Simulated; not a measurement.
Single points with PBEsol, PAW, spin-restricted, at the geometries given.

Question: Rank them by the largest positive Bader charge, smallest first.
A.
PaBr4 (420 eV, 6×6×6 mesh on the cell that ran, as a rule the primitive one, fermi-dirac 0.1 eV)
```
Br Pa
1.0
    -4.39668    4.39668    3.92641
     4.39668   -4.39668    3.92641
     4.39668    4.39668   -3.92641
Br Pa
8 2
Cartesian
  4.3967 0.5012 2.3166
  1.6971 2.1983 4.2798
  4.3967 3.8955 2.3166
  -1.6971 2.1983 4.2798
  0.0000 3.8955 1.6098
  6.0938 2.1983 -0.3534
  0.0000 0.5012 1.6098
  2.6996 2.1983 -0.3534
  4.3967 -2.1983 2.9448
  0.0000 6.5950 0.9816
```
B.
I (420 eV, 6×6×3 mesh on the cell that ran, as a rule the primitive one, fermi-dirac 0.1 eV)
```cif
data_structure
_symmetry_space_group_name_H-M 'Cmce'
_symmetry_Int_Tables_number 64
_cell_length_a 7.4724
_cell_length_b 5.0886
_cell_length_c 9.8543
_cell_angle_alpha 90.000
_cell_angle_beta 90.000
_cell_angle_gamma 90.000
_cell_volume 374.70
loop_
_atom_site_label
_atom_site_type_symbol
_atom_site_symmetry_multiplicity
_atom_site_Wyckoff_symbol
_atom_site_fract_x
_atom_site_fract_y
_atom_site_fract_z
_atom_site_occupancy
I1 I 8 f 0.50000 0.63810 0.11090 1
```
C.
Sn4Au (420 eV, 5×6×6 mesh on the cell that ran, as a rule the primitive one, fermi-dirac 0.1 eV)
Space group Aea2 (No. 41). a = 6.459 Å, b = 6.512 Å, c = 11.571 Å, α = 90.00°, β = 90.00°, γ = 90.00°
```json
{"atom": "Sn", "site": "8b", "symmetry": "1", "x": "0.1702", "y": "0.3281", "z": "0.1311"}
{"atom": "Au", "site": "4a", "symmetry": "..2", "x": "0.0000", "y": "0.0000", "z": "0.0000"}
{"atom": "Sn", "site": "8b", "symmetry": "1", "x": "0.3303", "y": "0.6662", "z": "0.3776"}
```

Answer: B (+0.00 e), C (+0.27 e), A (+2.16 e).

Origins: I, a known structure type with other elements, at an estimated volume; PaBr4, a known structure type with other elements, at an estimated volume; Sn4Au, a known structure type with other elements, at an estimated volume. Caveats for one or more cells: no spin-orbit coupling, which can shift this gap by tenths of an eV; many states at the Fermi level without spin polarisation, so a magnetic state may lie lower; the Fermi level lies in a narrow band between gaps, which spin or distortion may split.

Timing: 3 timed runs behind this (inputs of 4 to 10 atoms) took 57 s to 3.7 min of wall time each, on one thread (processor not recorded). The program was a development build.
